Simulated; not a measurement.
RbGe: from a trial structure to a relaxed crystal

Method: DFT PBE, scalar-relativistic, plane waves, PAW. Cutoff 420 eV, Γ-centred k mesh, Gaussian smearing, no spin polarisation in the final step.

The start puts RbGe on the tenorite structure type (C2/c, No. 15), with Rb in place of Cu, Ge in place of O, at a guessed volume.

```
CELL_PARAMETERS angstrom
3.33653 -2.43816 0.00000
3.33653 2.43816 0.00000
-1.21107 0.00000 7.20616
ATOMIC_POSITIONS crystal
Rb 0.00000 0.50000 0.00000
Rb 0.50000 0.00000 0.50000
Ge 0.58160 0.41840 0.25000
Ge 0.41840 0.58160 0.75000
```

Cell and atoms relax at zero pressure; the relaxation can't lower the symmetry of the start. After a coarse first stage the cell is made exact in the group found at 0.06 Å.

Energies over the elements count from the elements' standard structures at the same level, with no empirical corrections.

Question: What does it relax into?

Answer: It ends in P4/mmm (No. 123). Conventional cell: a = 4.880 Å, c = 3.015 Å. Rb is coordinated by 2 Rb at 3.01 Å and 8 Ge at 3.77 Å; Ge is coordinated by 2 Ge at 3.01 Å and 8 Rb at 3.77 Å.

```
Rb Ge
1.0
     4.87960    0.00000    0.00000
     0.00000    4.87960    0.00000
     0.00000    0.00000    3.01496
Rb Ge
1 1
Cartesian
  2.4398 2.4398 0.0000
  0.0000 0.0000 1.5075
```

Question: What are its volume, energy, density and gap?

Answer: The volume per atom is 35.89 Å³, the density is 3.66 g/cm³ and the energy over the elements is 0.45 eV/atom. The gap on the 12×12×18 mesh is 0 eV (a metal).

The final run used a 12×12×18 mesh on its 2-atom cell and 0.10 eV smearing. For metals, differences of a few meV/atom aren't resolved. Symmetry constrained the relaxation, so the result can be a saddle point.

Cost: 3 runs of about 6 core-minutes in all, on Intel Xeon Platinum 8375C (Ice Lake) (shared hosts).